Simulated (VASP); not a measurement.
A run of VASP 6.6.1 is set up as follows.

Contents of INCAR:

```
SYSTEM = NbN
  PREC = Accurate
  ENCUT = 520
  EDIFF = 1E-7
  ISMEAR = 1
  SIGMA = 0.1
  LREAL = .FALSE.
  LASPH = .TRUE.
  NELM = 120
  ALGO = Normal
  ISIF = 2
  LWAVE = .FALSE.
  LCHARG = .FALSE.
  LDIPOL = .TRUE.
  IDIPOL = 3
  DIPOL = 0.5 0.5 0.500
  IBRION = 2
  NSW = 90
  EDIFFG = -0.02
  KPAR = 2
```

Contents of KPOINTS:

```
Automatic mesh
0
G
  11 11 1
  0 0 0
```

POSCAR

```
NbN
1.0
    3.0797753300      0.0000000000      0.0000000000
    0.0000000000      3.0797753300      0.0000000000
    0.0000000000      0.0000000000     25.4529409300
Nb N
4 4
Selective dynamics
Direct
    0.0000000000      0.0000000000      0.3716613900  F F F
    0.5000000000      0.5000000000      0.4572204600  T T T
    1.0000000000      1.0000000000      0.5427795400  T T T
    0.5000000000      0.5000000000      0.6283386100  T T T
    0.5000000000      0.5000000000      0.3716613900  F F F
    0.0000000000      1.0000000000      0.4572204600  T T T
    0.5000000000      0.5000000000      0.5427795400  T T T
    0.0000000000      1.0000000000      0.6283386100  T T T
```

Potentials or basis: VASP PAW LDA potentials, release 64 (Nb_sv, N).

The run is started by

```bash
$ cat potpaw_LDA.64/Nb_sv/POTCAR potpaw_LDA.64/N/POTCAR > POTCAR
$ mpirun -np 2 vasp_std > vasp.out
```

Problem. What does it give for the energy gained by relaxing?

Solution. 47.5 meV/atom.

Problem. What does it give for the band gap on the k mesh?

Solution. None (metal or under the smearing width).

The path:
| step | energy change (eV) | largest force (eV/Å) | pressure (GPa) |
| --- | --- | --- | --- |
| 1 | 0.0000 | 2.4781 | -3.98 |
| 2 | -0.3150 | 2.0168 | -3.20 |
| 3 | -0.3154 | 1.9947 | -3.15 |
| 4 | -0.3619 | 1.8841 | -3.41 |
| 5 | -0.3710 | 1.7903 | -3.55 |
| 6 | -0.3767 | 1.8481 | -3.53 |
| 7 | -0.3794 | 1.8991 | -3.48 |
| 8 | -0.3800 | 1.8944 | -3.42 |
| 9 | -0.3800 | 1.8935 | -3.41 |
| 10 | -0.3801 | 1.8934 | -3.41 |
| 11 | -0.3801 | 1.8932 | -3.41 |

Timing: the LDA relaxation behind this (8 atoms in its input) took 9.6 min of wall time on 2 MPI ranks of Intel Xeon Platinum 8559C (Emerald Rapids). The host was shared with other jobs.
